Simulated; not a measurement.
**Cl started on an O site next to a Ti vacancy in rutile TiO2, 71 atoms, charge 0**

All numbers come from an electronic-structure code (PAW, plane waves, no spin–orbit coupling) at the single k point (¼, ¼, ¼) without its symmetry partners. The atoms were relaxed with PBEsol in a fixed cell; other functionals are single points on those atoms unless said otherwise. The valence top and gap of the host come from its small cell on a dense mesh, with the band extrema sought between the mesh points, lined up by the mean potential, PBEsol gap 1.87 eV, r²SCAN gap 2.24 eV.

Cell: a = 9.183 Å, b = 9.183 Å, c = 8.817 Å, α = 90.00°, β = 90.00°, γ = 90.00°.

Nearest atoms after relaxation, from the placed atom (for vacancies from the middle of the vacant sites): O at 2.37 Å, Ti at 2.45 Å, Ti at 2.46 Å, O at 2.63 Å, O at 2.69 Å, O at 2.70 Å, O at 2.74 Å, O at 2.81 Å.

Chemical potentials μ are those of reference phases of the elements at zero temperature by the same functional (the usual solids, diamond for C, grey Sn, and the molecules H2, N2, O2, F2, Cl2, Br2 and S8).

```csv
functional,E(defect) − E(host) − Σ nμ + q·E_VBM (eV),monopole (eV),alignment (eV),formation energy at E_F = VBM (eV),moment (μB),"wall time, shared host"
PBEsol,14.24,0.00,0.00,14.24,1.0,19 s on NVIDIA GB200 (relaxation)
```

Q: Estimate the formation energy and moment that r²SCAN gives on these atoms.

A: 15.63 eV at E_F = VBM, moment 1.0 μB.

r²SCAN one-electron levels near the gap (the ten most localised at most), from the host's valence top:

```csv
level (eV),spin,filling,atoms sharing it,element of the atom with most weight
-0.15,up,0.00,46.9,spread
-0.14,down,0.00,40.5,spread
0.35,down,0.00,4.7,Cl
2.45,down,0.00,15.8,Ti
2.45,up,0.00,15.9,Ti
2.49,down,0.00,19.5,Ti
2.49,up,0.00,19.6,Ti
```

PBEsol tends to spread a hole over several anions where a hybrid would trap it on one, and single points on PBEsol atoms lack that distortion.

All elements are taken at their own reference at once; growth conditions shift these energies, within the limits that competing phases set.

One k point and a cell of this size can leave errors of several tenths of an eV in such numbers.
